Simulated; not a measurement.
Theory: DFT PBE, scalar-relativistic, plane waves, PAW, and for the lanthanide a 4f-in-core norm-conserving potential. All cells share a 690 eV cutoff and Γ-centred k meshes spaced at most about 0.3 Å⁻¹ (about 0.25 or finer for metals, 2π included). No spin polarisation.

Each guess is relaxed in cell and atoms at zero pressure, on a coarse mesh first where it starts far from rest and then on a converged one. The steps can't lower the symmetry of the start, but it can rise. Energies are static (0 K, no zero-point motion).

Two unrelaxed guesses for Tb₃Si₂F:

Guess 1.

```xyz
6
Lattice="5.0238 0.0000 0.0000 -2.5119 4.3507 0.0000 0.0000 0.0000 5.2904" Properties=species:S:1:pos:R:3 pbc="T T T"
Tb    2.5119    0.0000    2.6452
Tb   -1.2559    2.1753    2.6452
Tb    1.2559    2.1753    2.6452
Si    0.0000    0.0000    3.7711
Si    0.0000    0.0000    1.5193
F     0.0000    0.0000    0.0000
```

Guess 2.

```xyz
6
Lattice="4.1001 0.0000 0.0000 -2.0500 3.5508 0.0000 0.0000 0.0000 5.2268" Properties=species:S:1:pos:R:3 pbc="T T T"
Tb    2.0500    0.0000    1.6911
Tb   -1.0250    1.7754    1.6911
Tb    1.0250    1.7754    1.6911
Si    0.0000    2.3672    2.2548
Si    2.0501    1.1836    2.2548
F     0.0000    0.0000    0.0557
```

Task: Where do they end, and which end is lower?

Result: Guess 2 ends lower, by 0.73 eV/atom. Guess 1: P6/mmm at 19.3 Å³/atom → P6/mmm at 32.0 Å³/atom; Guess 2: P6mm at 12.7 Å³/atom → P6/mmm at 29.6 Å³/atom. Counting Si or Tb atoms around F (for each partner element, those within 1.25 times its shortest distance or 1.15 times the sum of covalent radii, where it is the nearest in units of that sum or under 1.3; the shortest distance is added where it exceeds 1.18 times the sum of covalent radii), the end of guess 1 has F 2 and the end of guess 2 has F 6 from 3.6 Å. The end of guess 1 holds Si–Si pairs (shortest 2.51 Å); in the end of guess 2 the shortest Si–Si distance is 3.94 Å. End of guess 1. Conventional cell: a = 5.957 Å, c = 6.241 Å. Around Tb lie 4 Tb at 2.98 Å and 4 Si at 3.23 Å; Si is surrounded by 1 F at 1.87 Å, 1 Si at 2.51 Å and 6 Tb at 3.23 Å; around F lie 2 Si at 1.87 Å. End of guess 2. Conventional cell: a = 7.206 Å, c = 3.943 Å. Tb is surrounded by 4 Si at 2.87 Å, 4 Tb at 3.60 Å and 2 F at 3.60 Å; Si has 6 Tb at 2.87 Å; F is surrounded by 6 Tb at 3.60 Å and 2 F at 3.94 Å (long against the sum of covalent radii).

Ends held by symmetry can be saddle points.

The lanthanide is trivalent by construction, without f bands, f moments or other valences.
